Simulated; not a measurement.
Computed with DFT PBE, scalar-relativistic, plane waves, PAW. All cells share a 420 eV cutoff and Γ-centred k meshes spaced at most about 0.3 Å⁻¹ (about 0.25 or finer for metals, 2π included). Spin is collinear in cells that carry moments; the others ran without spin or lost their moments.

These are static total energies at zero pressure.

Task: Order these relaxed structures of Ti3N2O by energy, lowest first, with the energy over the lowest of them.
A. (parallel moments up to 0.3 μB) Space group P-62m (No. 189), hexagonal, a = 4.999 Å, c = 2.730 Å. Ti is surrounded by 4 N at 2.14 Å, 2 O at 2.18 Å and 8 Ti at 2.73–2.96 Å; N has 6 Ti at 2.14 Å; O has 6 Ti at 2.18 Å.
B. (no moments) Space group P-3m1 (No. 164), trigonal, a = 3.004 Å, c = 7.455 Å. Ti on a site of symmetry 3m is surrounded by 3 N at 2.07 Å and 3 O at 2.20 Å; Ti on a site of symmetry -3m has 6 N at 2.13 Å; N has 6 Ti at 2.07–2.13 Å; O has 6 Ti at 2.20 Å.

Result: B (0 meV/atom), A (173 meV/atom). Counting N or O atoms around Ti (for each partner element, those within 1.25 times its shortest distance or 1.15 times the sum of covalent radii, where it is the nearest in units of that sum or under 1.3): B has Ti 6; A has Ti 6. Both come from invented guesses.

The magnetic state reached may not be the lowest. Cells relaxed within their symmetry can be saddle points. Some types were kept out of the candidates beforehand, so the set may lack a known form.
